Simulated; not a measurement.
Theory: DFT PBE, scalar-relativistic, plane waves, PAW, and for the lanthanide a 4f-in-core norm-conserving potential. Settings: cutoff 690 eV, Γ-centred meshes spaced at most about 0.3 Å⁻¹, and about 0.25 Å⁻¹ or finer for metals (2π included), Gaussian smearing. No spin polarisation.

These are static total energies at zero pressure.

Two relaxed structures of TmB₃Au:

1.

```
CELL_PARAMETERS angstrom
2.65839 1.53482 2.71270
-2.65839 1.53482 2.71270
0.00000 -3.06965 2.71270
ATOMIC_POSITIONS crystal
Tm 0.02798 0.02798 0.02798
B 0.89637 0.58520 0.58520
B 0.58520 0.58520 0.89637
B 0.58520 0.89637 0.58520
Au 0.40283 0.40283 0.40283
```

2.

```
CELL_PARAMETERS angstrom
1.59083 -7.73787 0.00000
1.59083 7.73787 0.00000
0.00000 0.00000 5.18316
ATOMIC_POSITIONS crystal
Tm 0.12624 0.87376 0.25000
Tm 0.87376 0.12624 0.75000
B 0.15214 0.84786 0.75000
B 0.75216 0.24784 0.41629
B 0.75216 0.24784 0.08371
B 0.24784 0.75216 0.91629
B 0.24784 0.75216 0.58371
B 0.84786 0.15214 0.25000
Au 0.55232 0.44768 0.75000
Au 0.44768 0.55232 0.25000
```

Question: Which form is favoured at zero pressure, and by what margin per atom?

Answer: Cell 2 is lower, by 79 meV/atom. Cell 1 has space group R3m (No. 160), 13.3 Å³/atom and no gap on its mesh; cell 2 has space group Cmcm (No. 63), 12.8 Å³/atom and no gap. Counting B atoms around Au and Tm (those within 1.25 times the shortest such distance or 1.15 times the sum of covalent radii, 1.27 where that leaves under three; a plus sign parts nearer from farther groups), cell 1 has Tm 9, Au 3+3 and cell 2 has Tm 8, Au 2. Cell 1 holds B–B units of three or more atoms (shortest 1.65 Å); cell 2 holds B–B nets (shortest 1.71 Å). The denser one is the lower, and pressure would at first widen the difference. In cell 1, Tm is surrounded by 6 B at 2.72 Å, 3 B at 2.92 Å, 4 Au at 3.05–3.09 Å and 3 B at 3.40 Å; B has 2 B at 1.65 Å, 1 Au at 2.15 Å, 1 Au at 2.52 Å, 2 Tm at 2.72 Å, 1 Tm at 2.92 Å, 4 B at 3.27 Å and 1 Tm at 3.40 Å; around Au lie 3 B at 2.15 Å, 3 B at 2.52 Å and 4 Tm at 3.05–3.09 Å. In cell 2, Tm is surrounded by 8 B at 2.56–2.66 Å, 2 Tm at 3.18 Å and 6 Au at 3.19–3.25 Å; around B on a site of symmetry m2m lie 2 B at 1.71 Å, 2 Au at 2.22 Å and 2 Tm at 2.62 Å; Au has 2 B at 2.22 Å, 4 Au at 3.06–3.18 Å and 6 Tm at 3.19–3.25 Å; 1 more site not described. Both come from invented guesses.

Spin–orbit coupling, which can matter for Au, is left out. Cells relaxed within their symmetry can be saddle points.

The lanthanide is trivalent by construction, without f bands, f moments or other valences.
